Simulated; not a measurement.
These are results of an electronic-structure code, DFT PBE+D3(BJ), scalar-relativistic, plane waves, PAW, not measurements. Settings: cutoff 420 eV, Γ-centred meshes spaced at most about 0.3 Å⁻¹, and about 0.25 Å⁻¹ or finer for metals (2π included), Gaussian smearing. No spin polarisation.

These are static total energies at zero pressure.

Question: Order these relaxed structures of HClF2 by energy, lowest first, with the energy over the lowest of them.
1.

```
H Cl F
1.0
     3.78976    0.00000    0.00000
    -1.89488    3.28203    0.00000
     0.00000    0.00000    6.05375
H Cl F
1 1 2
Cartesian
  0.0000 0.0000 3.0269
  0.0000 0.0000 0.0000
  0.0000 0.0000 1.8937
  0.0000 0.0000 4.1601
```

2.

```
H Cl F
1.0
     2.98510    0.00000    0.00000
    -1.49255    2.58518    0.00000
     0.00000    0.00000    5.99212
H Cl F
1 1 2
Cartesian
  0.0000 0.0000 2.9961
  1.4926 0.8617 0.0000
  1.4926 0.8617 1.8862
  1.4926 0.8617 4.1059
```

Answer: 1 (0 meV/atom), 2 (728 meV/atom). Forms: cell 1 P6/mmm; cell 2 P-6m2. Counting F atoms around Cl and H (those within 1.25 times the shortest such distance or 1.15 times the sum of covalent radii; the shortest distance is added where it is long for a bond): cell 1 has H 2, Cl 2 from 1.9 Å; cell 2 has H 6 from 2.0 Å, Cl 2 from 1.9 Å. Both come from invented guesses.

With hydrogen, zero-point motion can shift such differences by 10 meV/atom or more. A magnetic state wasn't ruled out in cells without spin, among them P-6m2. Cells relaxed within their symmetry can be saddle points. Some structure types and database cells were kept out of the candidates from the start, so a known form may be missing.
